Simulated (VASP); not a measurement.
# C: training a machine-learned force field on the fly

C, P6_3/mmc (no. 194), 36 atoms in the cell. PBE with D3(BJ), on-the-fly training of a machine-learned force field; PAW potentials C (PBE set).

Ensemble: NpT.

## Input

INCAR.step1:
```
ALGO     = Fast           # electronic algorithm
EDIFF    = 1E-5           # SCF threshold, eV
ENCUT    = 520            # plane-wave cutoff, eV
GGA      = PE             # functional
IBRION   = 0              # ionic algorithm
ISIF     = 3              # what is computed and relaxed
ISMEAR   = -1             # smearing method
ISYM     = 0            
IVDW     = 12             # dispersion correction
KPAR     = 4            
LANGEVIN_GAMMA= 10           
LANGEVIN_GAMMA_L= 10           
LASPH    = T              # aspherical terms in the spheres
LCHARG   = F              # write CHGCAR
LREAL    = Auto         
LWAVE    = F              # write WAVECAR
MDALGO   = 3            
ML_LMLFF = T            
ML_MODE  = train        
NCORE    = 2            
NELM     = 60             # most SCF steps
NSW      = 2500           # ionic steps
PMASS    = 100          
POTIM    = 1.0            # step
PREC     = Normal         # precision mode
RANDOM_SEED= 172583 0 0   
SIGMA    = 0.05           # smearing width, eV
TEBEG    = 150          
TEEND    = 650           
```

INCAR.step2:
```
ALGO     = Fast           # electronic algorithm
EDIFF    = 1E-5           # SCF threshold, eV
ENCUT    = 520            # plane-wave cutoff, eV
GGA      = PE             # functional
ISMEAR   = -1             # smearing method
ISYM     = 0            
IVDW     = 12             # dispersion correction
KPAR     = 4            
LASPH    = T              # aspherical terms in the spheres
LCHARG   = F              # write CHGCAR
LREAL    = Auto         
LWAVE    = F              # write WAVECAR
ML_LMLFF = T            
ML_MODE  = refit        
NCORE    = 2            
NELM     = 60             # most SCF steps
PREC     = Normal         # precision mode
SIGMA    = 0.05           # smearing width, eV
```

KPOINTS:
```
k-points
0
Monkhorst-Pack
  2 2 2
```

POSCAR:
```
C
1.0
    7.3830000000      0.0000000000      0.0000000000
   -3.6915000000      6.3938655561      0.0000000000
    0.0000000000      0.0000000000      6.7080000000
C
36
Direct
    0.0000000000      0.0000000000      0.2500000000
    0.0000000000      0.3333333333      0.2500000000
    0.0000000000      0.6666666667      0.2500000000
    0.3333333333      0.0000000000      0.2500000000
    0.3333333333      0.3333333333      0.2500000000
    0.3333333333      0.6666666667      0.2500000000
    0.6666666667      0.0000000000      0.2500000000
    0.6666666667      0.3333333333      0.2500000000
    0.6666666667      0.6666666667      0.2500000000
    0.0000000000      0.0000000000      0.7500000000
    0.0000000000      0.3333333333      0.7500000000
    0.0000000000      0.6666666667      0.7500000000
    0.3333333333      0.0000000000      0.7500000000
    0.3333333333      0.3333333333      0.7500000000
    0.3333333333      0.6666666667      0.7500000000
    0.6666666667      0.0000000000      0.7500000000
    0.6666666667      0.3333333333      0.7500000000
    0.6666666667      0.6666666667      0.7500000000
    0.1111111111      0.2222222222      0.2500000000
    0.1111111111      0.5555555556      0.2500000000
    0.1111111111      0.8888888889      0.2500000000
    0.4444444444      0.2222222222      0.2500000000
    0.4444444444      0.5555555556      0.2500000000
    0.4444444444      0.8888888889      0.2500000000
    0.7777777778      0.2222222222      0.2500000000
    0.7777777778      0.5555555556      0.2500000000
    0.7777777778      0.8888888889      0.2500000000
    0.2222222222      0.1111111111      0.7500000000
    0.2222222222      0.4444444444      0.7500000000
    0.2222222222      0.7777777778      0.7500000000
    0.5555555556      0.1111111111      0.7500000000
    0.5555555556      0.4444444444      0.7500000000
    0.5555555556      0.7777777778      0.7500000000
    0.8888888889      0.1111111111      0.7500000000
    0.8888888889      0.4444444444      0.7500000000
    0.8888888889      0.7777777778      0.7500000000
```

Commands (each step's output is kept before the next begins):
```
cat potpaw_PBE.64/C/POTCAR > POTCAR
cp INCAR.step1 INCAR
mpirun -np 8 vasp_std > vasp.out
cp ML_ABN ../ML_AB1
cp ML_FFN ../ML_FFB
cp ML_ABN ML_AB
cp INCAR.step2 INCAR
mpirun -np 8 vasp_std > vasp.out
cp ML_FFN ../ML_FF
```

## Result

- Force error on the training data (eV/Å): 0.0360
- Energy error on the training data (eV/atom): 0.00043
- Steps with first-principles forces: 80
- Steps in all: 2500

Stages of the training:

| From (K) | To (K) | Steps | With first-principles forces | Force error (eV/Å) |
|---|---|---|---|---|
| 150 | 650 | 2500 | 80 | 0.0469 |

The force field was trained in 2500 steps, 80 of them with a first-principles calculation.

VASP 6.6.1 took 1819 s on 8 cores (Intel Xeon 6975P-C (Granite Rapids)), a shared host.
